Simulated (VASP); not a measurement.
BaFeO3:

```
Ba Fe O
1.0
     5.85365    0.00000    0.00000
    -2.92683    5.06941    0.00000
     0.00000    0.00000    4.68522
Ba Fe O
2 2 6
Direct
  0.66667 0.33333 0.25000
  0.33333 0.66667 0.75000
  0.00000 0.00000 0.50000
  0.00000 0.00000 0.00000
  0.83951 0.67903 0.75000
  0.16049 0.83951 0.25000
  0.67903 0.83951 0.25000
  0.32097 0.16049 0.75000
  0.16049 0.32097 0.25000
  0.83951 0.16049 0.75000
```

The cell was built by a generator and needn't be a form met in nature.

```yaml
Program: VASP 6.6.1
Task: relaxation of cell and atoms
Functional: PBE
Potentials_or_basis: VASP PAW PBE potentials, release 64 (Ba_sv, Fe, O)
Cutoff: 520 eV
k_mesh: 3 × 3 × 3
Occupations: gaussian, width 0.15 eV
Spin: collinear spin, ferromagnetic start
Starting_moments: "[0.0, 0.0, 3.0, 3.0, 0.0, 0.0, 0.0, 0.0, 0.0, 0.0] μB"
```

At the start: pressure -8.8 GPa; volume 13.90 Å³/atom.

Q: Where does the relaxation end?

A: Over 8 steps the energy falls by 122.5 meV/atom and the volume is 13.71 Å³/atom (-1.4 %); space group P6_3/mmc (No. 194, to 0.05 Å); moment 4.00 μB per cell.

The path:
| step | energy change (eV) | largest force (eV/Å) | pressure (GPa) | volume (Å³) |
| --- | --- | --- | --- | --- |
| 1 | 0.0000 | 2.5003 | -8.79 | 139.03 |
| 2 | -0.6174 | 1.3267 | 16.70 | 124.13 |
| 3 | -1.0278 | 0.4948 | 4.33 | 129.42 |
| 4 | -1.0283 | 0.4406 | 5.00 | 129.20 |
| 5 | -1.2059 | 0.1338 | 1.33 | 134.76 |
| 6 | -1.2114 | 0.0525 | 0.23 | 136.47 |
| 7 | -1.2119 | 0.0729 | 0.43 | 136.08 |
| 8 | -1.2246 | 0.0500 | 0.09 | 137.06 |

Final structure:
```xyz
10
Lattice="5.7289 0.0000 0.0000 -2.8645 4.9614 0.0000 0.0000 0.0000 4.8220" Properties=species:S:1:pos:R:3 pbc="T T T"
Ba    2.8645    1.6538    1.2055
Ba    0.0000    3.3076    3.6165
Fe    2.8645    4.9614    2.4110
Fe    2.8645    4.9614    0.0000
O     2.8645    3.4896    3.6165
O    -1.5898    4.2255    1.2055
O     1.5898    4.2255    1.2055
O     1.2747    0.7359    3.6165
O     0.0000    1.4718    1.2055
O     4.4543    0.7359    3.6165
```

Caveat: the k mesh is coarse (spacing up to 0.45 Å⁻¹), so the values aren't converged; only a ferromagnetic start was run, and an antiferromagnetic order may lie lower in energy.

Timing: the PBE cell relaxation behind this (10 atoms in its input) needed 2.7 min of wall time on one MPI rank of Intel Xeon 6975P-C (Granite Rapids). Launch command: `mpirun -np 1 vasp_std > vasp.out`. The host was shared, so the time is rough.
